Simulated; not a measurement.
**Dielectric response of BaTiO3 (001), TiO2 faces films**

How well do thin perovskite BaTiO3 (001), TiO2 faces films screen a perpendicular field?

Method: plane-wave DFT, PBEsol, built-in PAW.

**1. Starting point**

The cell holds 13 atoms: 3 Ti, 8 O and 2 Ba. Cell: a = 4.000 Å, b = 4.000 Å, c = 26.000 Å, α = 90.0°, β = 90.0°, γ = 90.0°. It derives from BaTiO3 (perovskite BaTiO3). Vacuum lies along c.

**2. Relaxation, 13 atoms, units 2**

The structure is relaxed first, because levels and dipoles at a surface follow the positions of the outer atoms.

File input.yaml:

```yaml
crystal:
  lattice:
    - [4.0, 0.0, 0.0]
    - [0.0, 4.0, 0.0]
    - [0.0, 0.0, 26.0]
  atoms:
    - { symbol: Ti, position: [0.5, 0.5, 0.3461538462] }
    - { symbol: O, position: [0.0, 0.5, 0.3461538462] }
    - { symbol: O, position: [0.5, 0.0, 0.3461538462] }
    - { symbol: Ba, position: [0.0, 0.0, 0.4230769231] }
    - { symbol: O, position: [0.5, 0.5, 0.4230769231] }
    - { symbol: Ti, position: [0.5, 0.5, 0.5] }
    - { symbol: O, position: [0.0, 0.5, 0.5] }
    - { symbol: O, position: [0.5, 0.0, 0.5] }
    - { symbol: Ba, position: [0.0, 0.0, 0.5769230769] }
    - { symbol: O, position: [0.5, 0.5, 0.5769230769] }
    - { symbol: Ti, position: [0.5, 0.5, 0.6538461538] }
    - { symbol: O, position: [0.0, 0.5, 0.6538461538] }
    - { symbol: O, position: [0.5, 0.0, 0.6538461538] }
kpoints:
  mp_grid: { grid: [8, 8, 1] }
hamiltonian:
  xc: pbesol
scf:
  occupations: { method: fixed }
  convergence: { dr2_threshold: 1.0e-09 }
efield:
  axis: 3
  dipole_correction: true
  ramp_position: 0.97
  ramp_width: 0.06
relax:
  f_tol: 0.003
  max_steps: 100
output:
  write_potential: true
  write_density: true
  volumetric_format: npy
```

Run with:

```console
dft run input.yaml --threads 16 --pin off --max-ram 32768MiB --backend cpu --events-out ev --progress --plain --runs-dir out
```

Numbers of over 12 decimals in the logs are rounded to 6 here.

The log of the run:

```text
Engine: dft, aarch64-unknown-linux-gnu
Pseudopotentials: kind: paw
Pseudopotential: Ti, paw, valence charge 12, recommended cutoff 420 eV (normal), Ti.paw
Pseudopotential: O, paw, valence charge 6, recommended cutoff 420 eV (normal), O.paw
Pseudopotential: Ba, paw, valence charge 10, recommended cutoff 420 eV (normal), Ba.paw
Functional definition: PBEsol
  exchange = pbesol_x
  correlation = pbesol_c
Crystal: 13 atoms, lattice volume = 416.000 Å³
Basis set: ecut = 420 eV, 8151 PW (Γ), exchange–correlation on 54×54×360 points (8 copies of the dense FFT grid, shifted against one another)
Bands: 65, of which v1, the nominal top of the filled ones, is band 52 counted from 1 (51 counted from 0)
Symmetry: 8 space group operations
k-points: 15 of 64
Non-local potential: Ti, projectors of the file, l = 0: 3, l = 1: 2, l = 2: 3, l = 3: 1
Non-local potential: O, projectors of the file, l = 0: 2, l = 1: 2, l = 2: 1
Non-local potential: Ba, projectors of the file, l = 0: 3, l = 1: 2, l = 2: 2, l = 3: 2
PAW form: soft (Blöchl's): semilocal exchange-correlation on the pseudo side does not see the compensation charge
PAW frozen core: Ti, regenerated for the run's functional, and the local potential with it (the file was generated under x = pbe(κ = 0.804, μ = 0.219515), c = pbe(β = 0.066725))
PAW frozen core: O, regenerated for the run's functional, and the local potential with it (the file was generated under x = pbe(κ = 0.804, μ = 0.219515), c = pbe(β = 0.066725))
PAW frozen core: Ba, regenerated for the run's functional, and the local potential with it (the file was generated under x = pbe(κ = 0.804, μ = 0.219515), c = pbe(β = 0.066725))
PAW one-centre angular grid: Ti, 590 points (default); XC on 64 Gauss nodes
PAW one-centre angular grid: O, 110 points (default); XC on 64 Gauss nodes
PAW one-centre angular grid: Ba, 194 points (default); XC on 64 Gauss nodes
Initial density: superposition of atomic densities (neutral atoms: chi_scale 0, normalization atom), corrected by the library's trained network
Initial wavefunctions: pseudopotential atomic-orbital guess
Functional: x = pbesol(κ = 0.804, μ = 0.123457), c = pbesol(β = 0.046)
SCF iter   1: F=—  HF=-23651.842191 eV  |F-HF|=—  |Δ(HF+E_count)|=         —  Δρ=1.04e-2  dr2=3.97e-1  ethr=1.77e-3  p=-0.000 e·Å  D=-4.58e-14 V/Å  ΔV_dip=0.00 eV  dr2_dipole=1.47e-10  V_vac-E_F(+/−)=4.68/4.68 eV  ⟨swp⟩=4.7  Hψ=3555  notcnv=0  defer=149
efield: sawtooth ramp at fractional position 0.9700 (set: `efield.ramp_position`, or a place that a band, a saddle search or an elastic batch's reference lends), width 0.0600; the density the first Hamiltonian is built on has a dipole p = -0.000 e·Å; the dipole correction subtracts the counter field D = -4.58e-14 V/Å, which shifts the + side's vacuum level by +0.00 eV against the − side's; the planar-averaged density in the ramp window peaks in size at 3.3e-6 e/Å³
preconditioner: auto → Resta (q_TF=auto, 2.165 Å⁻¹)  ε∞=3.7  [insulator: Δε(μ)=0.862 eV  Ē_g=9.641 eV  n_scr=68 (ndim 8)  ℏωp=15.9 eV  f_vac=0.575  ε∞_Penn≈3.7  vacuum switching on, ρ_ref=6.7e-3 e/Å³]
SCF iter   2: F=—  HF=-23651.807988 eV  |F-HF|=—  |Δ(HF+E_count)|=   3.42e-2  Δρ=8.14e-3  dr2=3.08e-1  ethr=3.81e-4  p=0.000 e·Å  D=1.03e-6 V/Å  ΔV_dip=-0.00 eV  dr2_dipole=3.45e-10  V_vac-E_F(+/−)=5.00/5.00 eV  ⟨swp⟩=2.3  Hψ=1725  notcnv=0  defer=156
density mixer auto → msr1: gapped (density of states about μ 0.12 of a free-electron gas's, 68 screened modes)
SCF iter   3: F=—  HF=-23651.761048 eV  |F-HF|=—  |Δ(HF+E_count)|=   4.69e-2  Δρ=1.63e-3  dr2=1.09e-2  ethr=2.96e-4  p=-0.000 e·Å  D=-1.08e-7 V/Å  ΔV_dip=0.00 eV  dr2_dipole=5.48e-11  V_vac-E_F(+/−)=4.86/4.86 eV  ⟨swp⟩=2.4  Hψ=1288  notcnv=0  defer=156
SCF iter   4: F=—  HF=-23651.760427 eV  |F-HF|=—  |Δ(HF+E_count)|=   6.21e-4  Δρ=6.35e-4  dr2=1.53e-3  ethr=1.05e-5  p=-0.000 e·Å  D=-1.28e-6 V/Å  ΔV_dip=0.00 eV  dr2_dipole=2.84e-11  V_vac-E_F(+/−)=4.90/4.90 eV  ⟨swp⟩=2.6  Hψ=1462  notcnv=0  defer=163
SCF iter   5: F=—  HF=-23651.760503 eV  |F-HF|=—  |Δ(HF+E_count)|=   7.63e-5  Δρ=3.67e-4  dr2=4.38e-4  ethr=1.47e-6  p=-0.000 e·Å  D=-7.48e-7 V/Å  ΔV_dip=0.00 eV  dr2_dipole=6.48e-12  V_vac-E_F(+/−)=4.90/4.90 eV  ⟨swp⟩=2.1  Hψ=1486  notcnv=0  defer=164
SCF iter   6: F=—  HF=-23651.760578 eV  |F-HF|=—  |Δ(HF+E_count)|=   7.49e-5  Δρ=1.08e-4  dr2=4.37e-5  ethr=4.21e-7  p=0.000 e·Å  D=2.83e-7 V/Å  ΔV_dip=-0.00 eV  dr2_dipole=1.94e-11  V_vac-E_F(+/−)=4.91/4.91 eV  ⟨swp⟩=2.1  Hψ=1500  notcnv=0  defer=152
SCF iter   7: F=—  HF=-23651.760588 eV  |F-HF|=—  |Δ(HF+E_count)|=   1.03e-5  Δρ=2.87e-5  dr2=3.33e-6  ethr=4.20e-8  p=-0.000 e·Å  D=-4.85e-8 V/Å  ΔV_dip=0.00 eV  dr2_dipole=1.98e-14  V_vac-E_F(+/−)=4.91/4.91 eV  ⟨swp⟩=2.0  Hψ=1443  notcnv=0  defer=125
SCF iter   8: F=—  HF=-23651.760831 eV  |F-HF|=—  |Δ(HF+E_count)|=   2.43e-4  Δρ=1.29e-5  dr2=6.64e-7  ethr=3.20e-9  p=-0.000 e·Å  D=-3.10e-8 V/Å  ΔV_dip=0.00 eV  dr2_dipole=1.27e-13  V_vac-E_F(+/−)=4.91/4.91 eV  ⟨swp⟩=2.0  Hψ=1526  notcnv=0  defer=121
SCF iter   9: F=—  HF=-23651.760832 eV  |F-HF|=—  |Δ(HF+E_count)|=   3.17e-7  Δρ=6.77e-6  dr2=1.86e-7  ethr=6.39e-10  p=-0.000 e·Å  D=-7.82e-8 V/Å  ΔV_dip=0.00 eV  dr2_dipole=1.37e-12  V_vac-E_F(+/−)=4.91/4.91 eV  ⟨swp⟩=2.0  Hψ=1454  notcnv=0  defer=121
SCF iter  10: F=—  HF=-23651.760832 eV  |F-HF|=—  |Δ(HF+E_count)|=   1.60e-8  Δρ=1.49e-6  dr2=7.16e-9  ethr=1.78e-10  p=0.000 e·Å  D=3.36e-8 V/Å  ΔV_dip=-0.00 eV  dr2_dipole=5.10e-13  V_vac-E_F(+/−)=4.91/4.91 eV  ⟨swp⟩=2.1  Hψ=1482  notcnv=0  defer=121
SCF iter  11: F=—  HF=-23651.760832 eV  |F-HF|=—  |Δ(HF+E_count)|=   7.11e-9  Δρ=6.33e-7  dr2=1.76e-9  ethr=1.00e-12  p=-0.000 e·Å  D=-1.05e-7 V/Å  ΔV_dip=0.00 eV  dr2_dipole=2.01e-12  V_vac-E_F(+/−)=4.91/4.91 eV  ⟨swp⟩=8.9  Hψ=6510  notcnv=0
SCF iter  12: F=—  HF=-23651.760832 eV  |F-HF|=—  |Δ(HF+E_count)|=   1.62e-9  Δρ=9.99e-7  dr2=4.60e-9  ethr=1.00e-12  p=0.000 e·Å  D=3.20e-7 V/Å  ΔV_dip=-0.00 eV  dr2_dipole=2.50e-11  V_vac-E_F(+/−)=4.91/4.91 eV  ⟨swp⟩=8.6  Hψ=5930  notcnv=0  recentre
SCF iter  13: F=-23651.760832 eV  HF=-23651.760832 eV  |F-HF|=2.91e-11  |Δ(HF+E_count)|=  5.97e-10  Δρ=2.31e-7  dr2=2.62e-10  ethr=1.00e-12  p=-0.000 e·Å  D=-7.37e-8 V/Å  ΔV_dip=0.00 eV  dr2_dipole=1.22e-12  V_vac-E_F(+/−)=4.91/4.91 eV  ⟨swp⟩=6.1  Hψ=5893  notcnv=0
SCF 1 converged in 13 iterations: F = -23651.760832 eV  dr2 = 2.62e-10
  greatest PAW one-centre occupation: 0.999 electrons in one spin orbital (limit 2), on the Ti atom at site 5 (counted from 0), in its partial waves of l = 0
[...]
relax step   7: F+E_penalty+E_count = -23652.20922566 eV  Δ(F+E_penalty+E_count) = -8.317e-4 eV  max|allowed force component| = 2.162e-2 eV/Å  Δτ_max = 0.0051 Å  (10 SCF iters, accepted)
SCF iter   1: F=—  HF=-23652.209014 eV  |F-HF|=—  |Δ(HF+E_count)|=         —  Δρ=4.31e-5  dr2=3.06e-5  ethr=1.10e-7  p=0.000 e·Å  D=3.35e-8 V/Å  ΔV_dip=-0.00 eV  dr2_dipole=1.68e-13  V_vac-E_F(+/−)=5.54/5.54 eV  ⟨swp⟩=2.1  Hψ=1674  notcnv=0  defer=138
efield: sawtooth ramp at fractional position 0.9700 (set: `efield.ramp_position`, or a place that a band, a saddle search or an elastic batch's reference lends), width 0.0600; the density the first Hamiltonian is built on has a dipole p = 0.000 e·Å; the dipole correction subtracts the counter field D = 3.35e-8 V/Å, which shifts the + side's vacuum level by -0.00 eV against the − side's; the planar-averaged density in the ramp window peaks in size at 2.1e-6 e/Å³
preconditioner: auto → Resta (q_TF=auto, 2.165 Å⁻¹)  ε∞=3.2  [insulator: Δε(μ)=0.944 eV  Ē_g=10.876 eV  n_scr=68 (ndim 8)  ℏωp=16.3 eV  f_vac=0.584  ε∞_Penn≈3.2  vacuum switching on, ρ_ref=8.6e-3 e/Å³]
SCF iter   2: F=—  HF=-23652.209010 eV  |F-HF|=—  |Δ(HF+E_count)|=   4.36e-6  Δρ=2.87e-5  dr2=3.69e-6  ethr=2.94e-8  p=-0.000 e·Å  D=-2.42e-8 V/Å  ΔV_dip=0.00 eV  dr2_dipole=1.23e-15  V_vac-E_F(+/−)=5.54/5.54 eV  ⟨swp⟩=2.0  Hψ=1347  notcnv=0  defer=135  κ⁻¹=1.0e0(r=1)
density mixer auto → broyden: gapped, where msr1 would fit the directions that read negative (density of states about μ 0.16 of a free-electron gas's, 68 screened modes)
SCF iter   3: F=—  HF=-23652.209243 eV  |F-HF|=—  |Δ(HF+E_count)|=   2.33e-4  Δρ=1.74e-5  dr2=1.65e-6  ethr=3.55e-9  p=-0.000 e·Å  D=-1.97e-8 V/Å  ΔV_dip=0.00 eV  dr2_dipole=2.82e-14  V_vac-E_F(+/−)=5.54/5.54 eV  ⟨swp⟩=2.0  Hψ=1521  notcnv=0  defer=135  κ⁻¹=8.1e-2(r=2)
SCF iter   4: F=—  HF=-23652.209243 eV  |F-HF|=—  |Δ(HF+E_count)|=   1.93e-7  Δρ=8.11e-6  dr2=3.19e-7  ethr=1.58e-9  p=0.000 e·Å  D=1.06e-9 V/Å  ΔV_dip=-0.00 eV  dr2_dipole=3.81e-16  V_vac-E_F(+/−)=5.54/5.54 eV  ⟨swp⟩=2.0  Hψ=1219  notcnv=0  defer=135  κ⁻¹=1.1e-2(r=3)
SCF iter   5: F=—  HF=-23652.209243 eV  |F-HF|=—  |Δ(HF+E_count)|=   1.61e-8  Δρ=2.85e-6  dr2=4.24e-8  ethr=3.07e-10  p=0.000 e·Å  D=5.39e-9 V/Å  ΔV_dip=-0.00 eV  dr2_dipole=1.56e-14  V_vac-E_F(+/−)=5.54/5.54 eV  ⟨swp⟩=2.1  Hψ=1214  notcnv=0  defer=135  κ⁻¹=1.7e-3(r=4)
SCF iter   6: F=—  HF=-23652.209243 eV  |F-HF|=—  |Δ(HF+E_count)|=   1.08e-8  Δρ=1.49e-6  dr2=1.15e-8  ethr=4.07e-11  p=-0.000 e·Å  D=-1.10e-8 V/Å  ΔV_dip=0.00 eV  dr2_dipole=5.07e-15  V_vac-E_F(+/−)=5.54/5.54 eV  ⟨swp⟩=2.3  Hψ=1426  notcnv=0  defer=135  κ⁻¹=3.3e-4(r=5)
SCF iter   7: F=—  HF=-23652.209243 eV  |F-HF|=—  |Δ(HF+E_count)|=   6.25e-9  Δρ=6.38e-7  dr2=1.50e-9  ethr=1.11e-11  p=-0.000 e·Å  D=-3.92e-9 V/Å  ΔV_dip=0.00 eV  dr2_dipole=2.08e-16  V_vac-E_F(+/−)=5.54/5.54 eV  ⟨swp⟩=2.1  Hψ=1225  notcnv=0  defer=135  κ⁻¹=4.3e-5(r=6)
SCF iter   8: F=-23652.209243 eV  HF=-23652.209243 eV  |F-HF|=2.18e-10  |Δ(HF+E_count)|=   1.07e-9  Δρ=3.98e-7  dr2=5.67e-10  ethr=1.00e-12  p=0.000 e·Å  D=1.64e-11 V/Å  ΔV_dip=-0.00 eV  dr2_dipole=9.45e-17  V_vac-E_F(+/−)=5.54/5.54 eV  ⟨swp⟩=8.4  Hψ=6022  notcnv=0
SCF 8 converged in 8 iterations: F = -23652.209243 eV  dr2 = 5.67e-10
relax step   8: F+E_penalty+E_count = -23652.20924271 eV  Δ(F+E_penalty+E_count) = -1.706e-5 eV  max|allowed force component| = 3.695e-4 eV/Å  Δτ_max = 0.0006 Å  (8 SCF iters, accepted)
NSCF: frozen V_eff on 15 k-points
the band table was solved once a step of the walk had ended and its energy, with any forces and stress, was formed, with the checks that follow a solve (5751 applications of the Hamiltonian). They found nothing against the state; the energy, forces and stress were not computed again (output.eigenvalues in the input reference)
WARN: The output density's exchange-correlation potential varies sharply where the density is thin. Do not read a vacuum level from v_tot or v_xc, or from such a field of the output density. On a cell that repeats whose density bears no net charge and no dipole along the vacuum's axis use v_es (v_loc + v_h of the components); under efield.dipole_correction with no amplitude use v_es + v_field, which holds any externa [...]
SCF converged after 8 iterations
Stability not checked: this state was not tested for a lower state beside it, because the mixer in use, unlike msr1, does not test its closes by its own steps (another_mixer; see scf.mixing.algorithm and scf.lower_state_search)
Free energy (F): -23652.209243 eV
Harris-Foulkes:  -23652.209243 eV  (|F-HF|=2.18e-10)
Internal energy: -23652.209243 eV  (E = F + TS)
E sigma→0 (E₀):  -23652.209243 eV
Fermi energy:    0.604867 eV
Dipole field:    D = -0.000000 V/Å  (p = -0.000000 e·Å, saw-weighted, corrected)
Work function:   Φ+ = 5.5399 eV   Φ− = 5.5398 eV
Levels:          The Fermi level and band energies are counted from a zero that moves with the ramp; work functions are not
--- Per-component energies (eV) ---
  E_band       = -1505.329927
  E_kinetic    = 2547.162233
  E_local      = -106058.081123  (includes V_loc(G=0)·N_el)
  E_nonlocal   = 515.542471
  E_hartree    = 51868.238716
  E_xc         = -1211.927607
  E_vxc        = -1390.553267  (∫ρ·V_xc dr)
  E_paw        = -14557.195040  (= ΣΔE_a)
  E_vpaw       = -855.899374  (= ΣTr[D̂ρ^β])
  E_aug_tail   = 0.019773  (compensation charges beyond the density's cutoff)
  E_efield     = 0.000000  (sawtooth field / dipole correction)
  E_vefield    = 0.000000  (∫n·V_field dr)
  E_ewald      = 43243.028012
  E_core_change = 1.003322  (= ΣΔE_core)
  E_smearing   = -0.000000  (= −TS)
  E_closure    = -0.000000  (closes the sum)
  Σ components = -23652.209243   (vs F -23652.209243, Δ=0.00e0)
--- Forces (eV/Å), atoms counted from 1 ---
  atom   1  Ti     0.00000000     0.00000000     0.00036907
  atom   2  O      0.00000000     0.00000000     0.00002203
  atom   3  O      0.00000000     0.00000000     0.00002203
  atom   4  Ba     0.00000000     0.00000000    -0.00009314
  atom   5  O     -0.00000000     0.00000000    -0.00018604
  atom   6  Ti     0.00000000     0.00000000    -0.00000015
  atom   7  O      0.00000000     0.00000000     0.00000015
  atom   8  O      0.00000000     0.00000000     0.00000015
  atom   9  Ba     0.00000000     0.00000000     0.00009390
  atom  10  O      0.00000000     0.00000000     0.00018566
  atom  11  Ti     0.00000000     0.00000000    -0.00036953
  atom  12  O      0.00000000     0.00000000    -0.00002204
  atom  13  O      0.00000000     0.00000000    -0.00002204
  max |Σ_I F_I| component: 4.36e-8 eV/Å
--- Band table (eV; the first three rows and the last of 15) ---
  k-point 0: bands = [... 48 lower, -0.0436, -0.0436, 0.0017, 0.0017, 1.5442, 1.6444, 1.6444, 2.0378, ... 9 higher]
  k-point 1: bands = [... 48 lower, -0.2729, -0.2601, -0.2296, -0.2266, 1.6485, 1.8587, 1.9206, 2.3666, ... 9 higher]
  k-point 2: bands = [... 48 lower, -0.6988, -0.6388, -0.5036, -0.4263, 1.6769, 2.4801, 2.5178, 2.6974, ... 9 higher]
  k-point 14: bands = [... 48 lower, -0.4537, -0.1307, 0.6037, 0.6049, 3.3344, 3.3344, 3.7990, 3.8669, ... 9 higher]
--- Relaxed structure (8 steps of the walk, 7 accepted, 0 SCFs on fresh bases) ---
  F+E_penalty+E_count = -23652.20924271 eV   max|allowed force component| = 3.695e-4 eV/Å
  atoms:
    - { symbol: Ti, position: [0.5, 0.5, 0.352708] }
    - { symbol: O, position: [0, 0.5, 0.348900] }
    - { symbol: O, position: [0.5, 0.0, 0.348900] }
    - { symbol: Ba, position: [0, 0.0, 0.420682] }
    - { symbol: O, position: [0.5, 0.5, 0.423828] }
    - { symbol: Ti, position: [0.5, 0.5, 0.500000] }
    - { symbol: O, position: [0, 0.5, 0.500000] }
    - { symbol: O, position: [0.5, 0.0, 0.500000] }
    - { symbol: Ba, position: [0, 0.0, 0.579318] }
    - { symbol: O, position: [0.5, 0.5, 0.576172] }
    - { symbol: Ti, position: [0.5, 0.5, 0.647292] }
    - { symbol: O, position: [0, 0.5, 0.651100] }
    - { symbol: O, position: [0.5, 0.0, 0.651100] }
```

Wall time 25 s (16 threads of Arm Neoverse V2, shared host); peak memory 2.2 GiB.

Relaxation path:

| step | energy less that of the first step (eV) | largest force component (eV/Å) |
| --- | --- | --- |
| 1 | 0.0000 | 2.5420 |
| 2 | -0.1784 | 2.0158 |
| 3 | 0.2947 | 5.2211 |
| 4 | -0.4371 | 0.2362 |
| 5 | -0.4465 | 0.1382 |
| 6 | -0.4476 | 0.0758 |
| 7 | -0.4484 | 0.0216 |
| 8 | -0.4484 | 0.0004 |

Relaxation step 3 was tried and not accepted.

The run keeps the 8 symmetry operations that it works with, so distortions that break them were not tested.

The atoms that moved most (Å):

```csv
atom,dx,dy,dz,length
Ti1,0.000,0.000,0.170,0.170
Ti11,0.000,0.000,-0.170,0.170
O3,0.000,0.000,0.071,0.071
O2,0.000,0.000,0.071,0.071
O12,0.000,0.000,-0.071,0.071
O13,0.000,0.000,-0.071,0.071
Ba4,0.000,0.000,-0.062,0.062
Ba9,0.000,0.000,0.062,0.062
```

This step gave:

| Property | Result |
| --- | --- |
| gap on the k-mesh | 0.9393 eV |
| dipole along the normal | -2.08e-8 e·Å |
| ionisation energy, upper face | 5.540 eV |
| electron affinity, upper face | 4.601 eV |

Running mean over 4.0 Å of the planar mean; the ramp of the sawtooth is left out. Electron's electrostatic potential energy less the highest filled level against z:

```
z (Å)  electron's electrostatic potential energy less the highest filled level (eV)
    4                                                                          5.54
    5                                                                          5.54
    6                                                                          5.45
    7                                                                          3.66
    8                                                                         0.675
    9                                                                         -2.26
   10                                                                         -4.87
   11                                                                         -5.74
   12                                                                         -5.41
   13                                                                         -5.16
   14                                                                         -5.41
   15                                                                         -5.74
   16                                                                         -4.87
   17                                                                         -2.26
   18                                                                         0.675
   19                                                                          3.66
   20                                                                          5.45
   21                                                                          5.54
   22                                                                          5.54
```

The relaxation took 8 steps and lowered the energy by 0.45 eV; the largest force on the free atoms ends at 3.7e-4 eV/Å.

The gap is 0.94 eV, with the valence edge 5.54 eV and the conduction edge 4.60 eV under the upper vacuum level.

[end of part 1 of 6]

[Logs are printed without paths, hosts, clocks, repeated set-up lines and the standing remarks that a program may print on its own settings, such as how far it seeks lower states.]

[Hosts, paths, dates, database ids (printed as entryN), source tags and the programs' standing remarks are cut or masked in the printed files.]

[Maps of the electrostatic potential energy from the program leave out the sawtooth potential of an applied field or a dipole correction, so their vacuum need not be flat; planar profiles and work functions include it.]
